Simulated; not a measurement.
input.yaml

```yaml
crystal:
  lattice:
    - [0.0, 2.2569657315, 2.2569657315]
    - [2.2569657315, 0.0, 2.2569657315]
    - [2.2569657315, 2.2569657315, 0.0]
  atoms:
    - { symbol: Ni, position: [0.0, 0.0, 0.0], spin: 0.8 }
    - { symbol: Ni, position: [0.5, 0.5, 0.5], spin: -0.8 }
hamiltonian:
  xc: lda
  pseudopotentials:
    kind: paw
    paw:
      Ni: "pseudopotentials/Ni.paw"
basis:
  ecutwfc: 420
  fft_grid_basis: typed
kpoints:
  mp_grid: { grid: [20, 20, 20], shift: [0, 0, 0] }
magnetization:
  spin_polarized: true
scf:
  occupations: { method: fermi_dirac, width: 0.05 }
```

and its output:

```
Warning: the record states the generating functional pbe (its physics header spells it `PBE`), which answers neither for hamiltonian.xc's functional nor for the lda family's — results may be inconsistent (PPs are generated against a specific XC)
Engine: dft, aarch64-unknown-linux-gnu
Pseudopotentials: kind: paw
Pseudopotential: Ni, paw, valence charge 18, recommended cutoff 420 eV (normal) 
Functional definition: SPW92
  exchange = slater_x
  correlation = pw_c
Crystal: 2 atoms, lattice volume = 22.993 Å³
Basis set: ecut = 420 eV, 459 PW (Γ)
Bands: 23, of which v1, the nominal top of the filled ones, is band 18 counted from 1 (17 counted from 0)
Symmetry: 48 space group operations
Space group: Fm-3m (ITA 225), of the structure as read, at distance tolerance 2.8e-5 Å
Magnetic group: BNS 225.121 (UNI 1623), of the structure as read, at distance tolerance 2.8e-5 Å
k-points: 256 of 8000
Non-local potential: Ni, projectors of the file, l = 0: 3, l = 1: 2, l = 2: 3, l = 3: 1
PAW form: soft (Blöchl's): semilocal exchange-correlation on the pseudo side does not see the compensation charge
PAW frozen core: Ni, regenerated for the run's functional, and the local potential with it (the file was generated under x = pbe(κ = 0.804, μ = 0.2195149727645171), c = pbe(β = 0.06672455060314922))
PAW one-centre angular grid: Ni, 590 points (default); XC on 64 Gauss nodes
Initial density: superposition of atomic densities (chi_scale 0.1, normalization cell)
Starting moments: Σ|m| = 1.6 μB on 2 of 2 sites
Starting magnetic order: antiferromagnet; a translation exchanges its spin sublattices: spin-degenerate at every k-point
Initial wavefunctions: pseudopotential atomic-orbital guess
Functional: x = slater, c = lda
iter 1 solved again at ethr=2.29e-3 eV; its pass at ethr=3.10e-3 eV (dr2=8.24e-1 eV) is discarded
SCF iter   1: F=—  HF=-11542.954123 eV  |F-HF|=—  |Δ(HF+E_count)|=         —  Δρ=1.01e-1 (↑1.01e-1 ↓1.01e-1)  dr2=8.26e-1  dr2_m=1.80e0  M=0.000 μB ∫|m|=0.252 μB  β_m=0.30  ethr=2.29e-3  ⟨swp⟩=1.0  Hψ=30252  notcnv=0
Mixer restart at iter 1: flushing history
spin=Collinear: Kerker preconditioning applied to the charge; magnetization (m = ρ↑ − ρ↓) channel mixes plain (no charge-response kernel on spin).
SCF iter   2: F=—  HF=-11543.002172 eV  |F-HF|=—  |Δ(HF+E_count)|=   4.80e-2  Δρ=7.14e-2 (↑7.14e-2 ↓7.14e-2)  dr2=5.77e-2  dr2_m=1.04e0  M=0.000 μB ∫|m|=0.180 μB  β_m=0.50  ethr=2.29e-3  ⟨swp⟩=2.2  Hψ=9346  notcnv=0
SCF iter   3: F=—  HF=-11544.372254 eV  |F-HF|=—  |Δ(HF+E_count)|=    1.37e0  Δρ=4.16e-2 (↑4.16e-2 ↓4.16e-2)  dr2=8.90e-2  dr2_m=3.35e-1  M=0.000 μB ∫|m|=0.087 μB  β_m=0.75  ethr=1.60e-4  ⟨swp⟩=2.9  Hψ=13946  notcnv=0  defer=1
...
SCF iter  20: F=-11545.203303 eV  HF=-11545.203303 eV  |F-HF|=5.46e-9  |Δ(HF+E_count)|=  5.17e-10  Δρ=3.08e-6 (↑3.08e-6 ↓2.80e-6)  dr2=5.48e-9  dr2_m=7.50e-11  M=-0.000 μB ∫|m|=0.000 μB  β_m=0.68  ethr=1.28e-12  ⟨swp⟩=1.2  Hψ=34288  notcnv=0
SCF iter  21: F=-11545.203303 eV  HF=-11545.203303 eV  |F-HF|=1.40e-10  |Δ(HF+E_count)|=  3.95e-10  Δρ=5.29e-7 (↑5.29e-7 ↓4.65e-7)  dr2=1.61e-10  dr2_m=5.13e-13  M=0.000 μB ∫|m|=0.000 μB  ethr=1.28e-12  ⟨swp⟩=1.4  Hψ=31211  notcnv=0
SCF 4 converged in 21 iterations: F = -11545.203303 eV  dr2 = 1.61e-10
WARN: the starting moments were not kept: 1 of 2 ended reversed and 1 kept their direction, counting a site from 0.1 of the cell's largest site moment. The largest reversed, site 1 (counted from 0, in the order of the report's site_moments_mub), started with -0.8 μB and closes at +4.6e-1 μB in its sphere. The starting moments cancel, and the net magnetisation is 9.1e-1 μB in size, over 0.1 of its absolute magnetisation of 9.3e-1 μB. The SCF closed on another magnetic arrangement than the starting moments describe; that does not show which of the two is lower. This SCF took its magnetisation from a saved state (the deck's checkpoint.read, a session's seed or a resume), or from the single point or search that the run made first, and not from the starting moments. Where the run's atoms have moved since that state, how it is taken is a key of its own (checkpoint.density_extrapolation: follow_atoms, where typed, takes the whole of its magnetisation to them with its atoms, but for some exceptions; the density_extrapolation keyword of a session's seed is the same key). To be rid of a resumed run's state, run its deck in a fresh run directory. To be rid of the state of a single point that the run made first, give starting moments in the input or, where a deck that gives them still makes one, type scf.lower_state_search: off. To try another start, run it without that state.
SCF converged after 2 iterations
Magnetization: 0.9037 μB (18.4519 up, 17.5481 down)
Absolute magnetization: 0.9395 μB (∫|ρ↑−ρ↓|, with the PAW one-centre terms)
Spin contamination: 0.0028 ħ² per cell (⟨S²⟩ above its minimum at these occupations)
Per-site moments (μB) at R_I (Å): [(0.4572303925047255, 0.9309983642437499), (0.45722991541397695, 0.9309983642437499)]
Free energy (F): -11545.219615 eV
Harris-Foulkes:  -11545.219615 eV  (|F-HF|=2.62e-10)
Internal energy: -11545.190494 eV  (E = F + TS)
E sigma→0 (E₀):  -11545.205054 eV
Entropy (-TS):   -0.029121 eV (-14.561 meV/atom)
Fermi energy:    16.489601 eV
--- Per-component energies (eV) ---
  E_band       = -617.355118
  E_kinetic    = 569.382794
  E_local      = -7275.323359  (includes V_loc(G=0)·N_el)
  E_nonlocal   = 1282.542537
  E_hartree    = 3041.314395
  E_xc         = -168.711164
  E_vxc        = -218.396704  (∫ρ·V_xc dr)
  E_paw        = -3130.147305  (= ΣΔE_a)
  E_vpaw       = -1058.192630  (= ΣTr[D̂ρ^β])
  E_aug_tail   = 0.000870  (compensation charges beyond the density's cutoff)
  E_ewald      = -5865.117502
  E_core_change = 0.868241  (= ΣΔE_core)
  E_smearing   = -0.029121  (= −TS)
  E_closure    = 0.000000  (closes the sum)
  Σ components = -11545.219615   (vs F -11545.219615, Δ=0.00e0)
--- Band table (eV; the first three rows and the last of 512) ---
  k-point 0 ↑: bands = ["-86.1005", "-85.9806", "-46.9953", "-46.9953", "-46.9953", "-46.7382", "-46.7382", "-46.7382", "7.8478", "12.4716", "12.4716", "12.8652", "12.8652", "12.8652", "16.2633", "16.2633", "16.2633", "17.1486", "17.1486", "28.9809", "28.9809", "28.9809", "30.7036"]
  k-point 1 ↑: bands = ["-86.0997", "-85.9813", "-46.9940", "-46.9938", "-46.9938", "-46.7400", "-46.7398", "-46.7398", "7.9074", "12.4904", "12.4904", "12.8618", "12.8889", "12.8889", "16.2447", "16.2490", "16.2490", "17.1052", "17.1052", "28.4727", "28.9690", "28.9690", "30.6321"]
  k-point 2 ↑: bands = ["-86.0975", "-85.9835", "-46.9901", "-46.9893", "-46.9893", "-46.7456", "-46.7447", "-46.7447", "8.0852", "12.5467", "12.5467", "12.8525", "12.9590", "12.9590", "16.1906", "16.2060", "16.2060", "16.9783", "16.9783", "27.2123", "28.9397", "28.9397", "30.6525"]
  k-point 255 ↓: bands = ["-85.4973", "-85.4973", "-46.5311", "-46.5311", "-46.3480", "-46.3480", "-46.1692", "-46.1692", "13.0357", "13.0357", "13.3008", "13.3008", "14.8165", "14.8165", "15.6667", "15.6668", "16.3275", "16.3275", "18.8129", "18.8129", "21.1198", "21.1198", "34.1929"]
```

Time and hardware: the run behind this (2 atoms in its input) needed 63 s (wall time) on 2 threads (processor not recorded). The program was a development build.
